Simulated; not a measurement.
Structure: B2SbN as one 8-atom ordering (Pmn2_1) on the zincblende lattice (no longer in that coordination), at its r2SCAN minimum. It is orthorhombic, Pmn2_1 (No. 31); a = 3.308 Å, b = 6.473 Å, c = 4.348 Å in the conventional setting, 11.64 Å³ an atom. N has 2 B at 1.53–1.55 Å; B has 1 N at 1.53 Å and 1 Sb at 2.24 Å; Sb has 4 B at 2.18–2.30 Å and 6 Sb at 3.26–3.31 Å; B has 1 N at 1.55 Å and 3 Sb at 2.18–2.30 Å.

The questions ask for values computed with a plane-wave code on this geometry. The calculation is non-magnetic, and the structure need not be a phase that has been made.

(1) Is there a gap with PBE, and of what kind?

(2) What does PBE+SOC give for the gap (8×4×6 mesh)?

(3) How does the gap change from PBE to r2SCAN (8×4×6)?

Results:

(1) With PBE the bands overlap by 0.05 eV (counted from 1, band 26 peaks at Y–T (0.20 of the way from Y) and band 27 bottoms out at Γ–Z (0.20 of the way from Γ)): no gap.

(2) With PBE+SOC the bands overlap by 0.01 eV (counted from 1, band 52 peaks at Y and band 53 bottoms out at Γ–Z (0.33 of the way from Γ)): no gap.

(3) With r2SCAN the bands overlap by 0.02 eV (counted from 1, band 26 peaks at Y and band 27 bottoms out at Y–Γ (0.50 of the way from Y)): no gap.

Only the levels marked +SOC include spin-orbit coupling.

Gaps or overlaps of about a tenth of an eV are at the limit of these meshes: between the points read a gap can be smaller or closed.

Set aside, since their points miss a band edge that the other levels read or their mesh is too coarse: HSE06.

Time and hardware: 5 timed runs behind this (inputs of 8 atoms) needed 10 to 71 s of wall time each (median 44 s), on 4 threads of Arm Neoverse V1. For example: PBE band structure, 10 s; r2SCAN single point, 15 s; PBE relaxation, 64 s; r2SCAN relaxation, 71 s. Each time covers all that its run computed. The hosts were shared, so the times are rough. The program was a development build.
